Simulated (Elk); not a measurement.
## A metal with nuclear charge 40.42 (Zr–Nb)

The nuclei carry fractional charges, and the cell as many electrons: an alchemical model of alloying.

Elk 11.2.3 (with local patches), all-electron APW+lo, PBE, scalar-relativistic bands, R·Kmax = 7.5, lmax = 8, energies extrapolated to zero smearing, Fermi–Dirac smearing of 0.082 eV, spheres of 2.60 bohr, meshes bcc 16×16×16, fcc 15×15×15, hcp 14×14×8; all structures at 19.91 Å³/atom, hcp at c/a = 1.62. For eight real non-magnetic metals such differences agreed with a second LAPW code within 2 meV/atom on the same meshes, but the meshes themselves leave up to 10 meV/atom. N(EF) comes from the interpolated density of states. The volume was set, not relaxed.

```tsv
structure	E − E(bcc, no spin) (meV/atom)	N(EF), interpolated DOS (states/eV/atom)
bcc	0.0	1.81
fcc	99.3	?
hcp	117.4	?
```

Q: Fill in "N(EF), interpolated DOS (states/eV/atom)" for the row "hcp".

A: 1.53.

Q: Give the missing entry: row "fcc", column "N(EF), interpolated DOS (states/eV/atom)".

A: 1.48.

Run times: 3 timed runs behind this needed 8.3 to 20 s of wall time each, on one thread of Intel Xeon 6975P-C (Granite Rapids). Launch command: `OMP_NUM_THREADS=1 elk`. The hosts were shared with other jobs, which can slow a run.
